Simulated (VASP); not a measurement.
Crystal: NdN.

```
Nd N
1.0
     0.00000    2.56600    2.56600
     2.56600    0.00000    2.56600
     2.56600    2.56600    0.00000
Nd N
1 1
Direct
  0.50000 0.50000 0.50000
  0.00000 0.00000 0.00000
```

The cell comes from a database or a generator and needn't be the stable form of this composition.

Base run:

```yaml
Program: VASP 6.6.1
Functional: revPBE
Potentials_or_basis: VASP PAW PBE potentials, release 64 (Nd, N)
Cutoff: 520 eV
k_mesh: 7 × 7 × 7
Occupations: fermi-dirac, width 0.05 eV
Spin: collinear spin, ferromagnetic start
Starting_moments: "[3.0, 0.0] μB"
```

Its results: pressure -0.1 GPa; net moment 2.99 μB per cell; site moments Nd +2.84; N -0.14 μB.

Question: The run is repeated on the same cell with these changes: functional from revPBE to PW91. What comes out?

Answer: Pressure -2.4 GPa; net moment 2.98 μB per cell; site moments Nd +2.84; N -0.13 μB.

PW91 binds more tightly than revPBE, so the same cell stands under less pressure.

Caveats: the magnetic or orbital state may not be the lowest; the PAW data sets were made with another functional, which shifts forces and pressure a little.

Wall-clock times with 2 atoms in the input: revPBE band structure, 3.7 min; PW91 band structure, 3.9 min. They ran on one MPI rank of Intel Xeon Platinum 8375C (Ice Lake). Launch command: `mpirun -np 1 vasp_std > vasp.out`. This isn't a like-for-like benchmark. The hosts were shared with other jobs, which can slow a run.
